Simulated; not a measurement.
The calculation used an electronic-structure code, DFT PBE, scalar-relativistic, plane waves, PAW. Settings: cutoff 420 eV, Γ-centred meshes spaced at most about 0.3 Å⁻¹, and about 0.25 Å⁻¹ or finer for metals (2π included), Gaussian smearing. No spin polarisation in the final relaxations.

Temperature and zero-point effects are left out.

Compare these two cells of Lu2Si2O, each relaxed at this level.

A.

Space group I4/mmm (No. 139). a = 4.778 Å, b = 4.778 Å, c = 7.941 Å, α = 90.00°, β = 90.00°, γ = 90.00°
| atom | site | symmetry | x | y | z |
| --- | --- | --- | --- | --- | --- |
| Lu | 4e | 4mm | 0.0000 | 0.0000 | 0.2685 |
| Si | 4c | mmm. | 0.0000 | 0.5000 | 0.0000 |
| O | 2a | 4/mmm | 0.0000 | 0.0000 | 0.0000 |

B.

Space group P3m1 (No. 156). a = 3.415 Å, b = 3.415 Å, c = 10.679 Å, α = 90.00°, β = 90.00°, γ = 120.00°
```json
{"atom": "Lu", "site": "1a", "symmetry": "3m.", "x": "0.0000", "y": "0.0000", "z": "0.6365"}
{"atom": "Lu", "site": "1a", "symmetry": "3m.", "x": "0.0000", "y": "0.0000", "z": "0.0576"}
{"atom": "Si", "site": "1c", "symmetry": "3m.", "x": "0.6667", "y": "0.3333", "z": "0.2566"}
{"atom": "Si", "site": "1c", "symmetry": "3m.", "x": "0.6667", "y": "0.3333", "z": "0.8543"}
{"atom": "O", "site": "1b", "symmetry": "3m.", "x": "0.3333", "y": "0.6667", "z": "0.5699"}
```

Task: Which form is favoured at zero pressure, and by what margin per atom?

Result: B is lower, by 187 meV/atom. A has space group I4/mmm (No. 139), 18.1 Å³/atom and no gap on its mesh; B has space group P3m1 (No. 156), 21.6 Å³/atom and no gap. Counting Lu or Si atoms around O (for each partner element, those within 1.25 times its shortest distance or 1.15 times the sum of covalent radii, where it is the nearest in units of that sum or under 1.3), A has O 2 and B has O 3. In A, Lu is surrounded by 1 O at 2.13 Å, 4 Si at 3.01 Å and 4 Si at 3.20 Å; Si is surrounded by 2 O at 2.39 Å, 4 Lu at 3.01 Å and 4 Lu at 3.20 Å; around O lie 2 Lu at 2.13 Å and 4 Si at 2.39 Å. In B, Lu on its first site has 3 O at 2.10 Å and 3 Si at 3.05 Å; Si on its first site is surrounded by 3 Lu at 2.90 Å; O is surrounded by 3 Lu at 2.10 Å, 6 O at 3.41 Å and 3 Si at 3.62 Å; 2 more sites not described. Both come from invented guesses.

Weakly bound directions are ill-defined at this level, which has no dispersion term (P3m1), and this can change margins and order among such cells. Cells relaxed within their symmetry can be saddle points.

Of two of the runs behind this (PBE cell relaxation; inputs of 5 atoms), the shorter needed 4.7 min of wall time and the longer 5.2 min, on one thread of Arm Neoverse V2. Launch command: `dft run input.yaml --threads 1 --pin off --max-ram 2560MiB --backend cpu --events-out ev --progress --plain --runs-dir out`. The hosts were shared, so the times are rough. The program was a development build.
